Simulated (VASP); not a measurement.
# InGaAs2: relaxation of cell and atoms with PBEsol

Crystal: InGaAs2.

```
Ga In As
1.0
    -5.88455    0.00251    5.87366
    -5.88204   -5.88204    0.00000
     0.00251   -5.88455    5.87366
Ga In As
4 4 8
Direct
  0.99987 0.50013 0.99987
  0.99987 0.00013 0.99987
  0.00030 0.49983 0.50003
  0.50003 0.99983 0.00030
  0.00111 0.99995 0.49900
  0.49900 0.49995 0.00111
  0.49926 0.50074 0.49926
  0.49926 0.00074 0.49926
  0.12974 0.12954 0.11118
  0.11118 0.62954 0.12974
  0.11512 0.13494 0.63476
  0.11512 0.61518 0.63476
  0.63476 0.11518 0.11512
  0.63476 0.63494 0.11512
  0.61987 0.11969 0.64075
  0.64075 0.61969 0.61987
```

The cell was built by a generator and needn't be a form met in nature.

```
Program                : VASP 6.6.1
Task                   : relaxation of cell and atoms
Functional             : PBEsol
Potentials or basis    : VASP PAW PBE potentials, release 64 (Ga_d, In_d, As)
Cutoff                 : 600 eV
k mesh                 : 6 × 6 × 6
Occupations            : gaussian, width 0.03 eV
Spin                   : no spin polarisation
Further INCAR settings : ALGO = Normal; EDIFF = 1e-07; IBRION = 2; EDIFFG = -0.005; NSW = 90; ISIF = 3
```

The relaxed volume is 25.43 Å³/atom, the relaxed cell is a = 8.315 Å, b = 8.318 Å, c = 8.315 Å, α = 59.99°, β = 60.11°, γ = 59.99° and the space group after relaxing (to 0.05 Å) is Ima2 (No. 46). The energy gained by relaxing is 0.0 meV/atom, the ionic steps are 4 and the pressure after relaxing is 0.0 GPa. The band gap on the k mesh is 0.02 eV, direct.

Forces on the atoms (eV/Å):
```
Ga   0.000  0.000  0.000
Ga   0.000  0.000  0.000
Ga   0.000  0.000  0.000
Ga   0.000  0.000  0.000
In   0.000  0.000 -0.003
In   0.000  0.000 -0.003
In   0.000  0.000 -0.002
In   0.000  0.000 -0.002
As   0.000  0.000  0.001
As   0.000  0.000  0.001
As   0.001  0.001  0.001
As  -0.001 -0.001  0.001
As  -0.001 -0.001  0.001
As   0.001  0.001  0.001
As   0.001 -0.001  0.001
As  -0.001  0.001  0.001
```

Final structure:
```yaml
crystal:
  lattice:
    - [-5.88529, 0.00359, 5.87353]
    - [-5.88170, -5.88170, 0.00000]
    - [0.00359, -5.88529, 5.87353]
  atoms:
    - { symbol: Ga, position: [0.99988, 0.50012, 0.99988] }
    - { symbol: Ga, position: [0.99988, 0.00012, 0.99988] }
    - { symbol: Ga, position: [0.00031, 0.49985, 0.49999] }
    - { symbol: Ga, position: [0.49999, 0.99985, 0.00031] }
    - { symbol: In, position: [0.00104, 0.99997, 0.49902] }
    - { symbol: In, position: [0.49902, 0.49997, 0.00104] }
    - { symbol: In, position: [0.49930, 0.50070, 0.49930] }
    - { symbol: In, position: [0.49930, 0.00070, 0.49930] }
    - { symbol: As, position: [0.12973, 0.12956, 0.11115] }
    - { symbol: As, position: [0.11115, 0.62956, 0.12973] }
    - { symbol: As, position: [0.11507, 0.13490, 0.63481] }
    - { symbol: As, position: [0.11507, 0.61523, 0.63481] }
    - { symbol: As, position: [0.63481, 0.11523, 0.11507] }
    - { symbol: As, position: [0.63481, 0.63490, 0.11507] }
    - { symbol: As, position: [0.61991, 0.11968, 0.64074] }
    - { symbol: As, position: [0.64074, 0.61968, 0.61991] }
```

Levels at points of the mesh, in eV from the valence-band top:
| k point | band 70 | band 71 | band 72 | band 73 | band 74 | band 75 |
| --- | --- | --- | --- | --- | --- | --- |
| (0.00, 0.00, 0.00) | -0.25 | -0.08 | 0.00 | 0.02 | 0.57 | 0.78 |
| (0.50, 0.00, 0.00) | -0.75 | -0.47 | -0.46 | 0.83 | 1.40 | 1.90 |
| (0.00, 0.50, 0.00) | -0.65 | -0.56 | -0.56 | 1.09 | 1.09 | 2.01 |
| (0.50, 0.50, 0.00) | -1.16 | -1.02 | -0.86 | 1.84 | 1.89 | 2.32 |
| (0.50, 0.00, 0.50) | -1.13 | -1.13 | -0.89 | 1.83 | 2.02 | 2.50 |

It took 37 min on 1 × NVIDIA H100 80GB with 1 thread of AMD EPYC 7R13 Processor (Zen 3), on a shared host, peak memory 2.6 GiB.

Caveat: the PAW data sets were made with another functional, which shifts forces and pressure a little; spin-orbit coupling is left out, which moves the levels of the heavy elements.
